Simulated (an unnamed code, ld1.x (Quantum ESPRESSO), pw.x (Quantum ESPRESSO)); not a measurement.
## Equation-of-state test of one ultrasoft potential (boron (B))

ld1.x (Quantum ESPRESSO) 7.5 input, shortened:

```
&input
   title='B', zed=5., rel=1, dft='PBE', iswitch=3,
   config='[He] 2s2 2p1 3d-2'
 /
 &inputp
   pseudotype=3, tm=.true., lloc=2,
   nlcc=.true., rcore=1.10,
   which_augfun='PSQ', rmatch_augfun_nc=.true.
 /
5
2S  1  0   2.00   0.00  1.15  1.40  0.0
2S  1  0   0.00   0.45  1.15  1.40  0.0
2P  2  1   1.00   0.00  2.40  3.10  0.0
2P  2  1   0.00   2.60  2.40  3.10  0.0
3D  3  2  -2.00   0.15  2.85  2.85  0.0
 &test
   configts(1)='2s2 2p1'
 /
```

Atomic tests: cutoffs needed: 10 Ry and 18 Ry (the cutoffs (Ry, on a coarse ladder) from which the occupation-weighted sum of valence levels, in a spherical-Bessel basis at the reference potential, stays within 10 and 1 mRy of its value at 400 Ry); ghost test: no extra level below or beside the all-electron valence levels (s, p, d, f tested) (spherical-Bessel basis up to 400 Ry, 20 bohr box); largest excitation error: +76 meV (all-electron minus pseudo) for 2s1 2p0, out of 7 test configurations.

Crystal test: fcc B in pw.x 7.5, no spin, 18³ k-points, Fermi–Dirac smearing 0.01 Ry, cutoffs 40/320 Ry. The reference is all-electron LAPW (unnamed code) with the same functional, mesh and smearing; V0 and B0 come from Birch–Murnaghan fits to the pressures at five volumes. Errors are pseudo minus all-electron; Δ is the rms difference of the E(V) curves that follow from these fits, minima aligned, over ±6 % about the mean V0. Mesh and smearing are coarse, so the numbers serve the comparison and aren't converged zero-temperature values; the lattice is a test structure that the element need not adopt.

```tsv
V (Å³/atom)	P all-electron (GPa)	P pseudo (GPa)
5.603	14.83	35.10
5.751	6.76	25.77
5.898	-0.40	17.51
6.045	-6.74	10.18
6.193	-12.37	3.66
```

All-electron: a0 = 2.867 Å (V0 = 5.89 Å³/atom), B0 = 270.8 GPa.

Pseudopotential: mean pressure error (GPa): +18.03. The pressure does not cross zero within the volumes sampled, so no fit is given. The largest radius (3.10 bohr) exceeds half the bond length (1.92 bohr), so the spheres overlap, which is one possible source of error among others. This is a poor potential for the solid.

**Question.** At the middle volume, how do free energy and pressure move when the wave cutoff is lowered (ecutrho held at 320 Ry)?

**Answer.**

| cutoff (Ry) | shift of F (meV/atom) | shift of P (GPa) |
| --- | --- | --- |
| 18 | +11.4 | -0.34 |
| 24 | +1.7 | -0.01 |
| 32 | +0.7 | -0.03 |

The 8 pw.x runs together took about 14 s on one core of a shared server CPU.
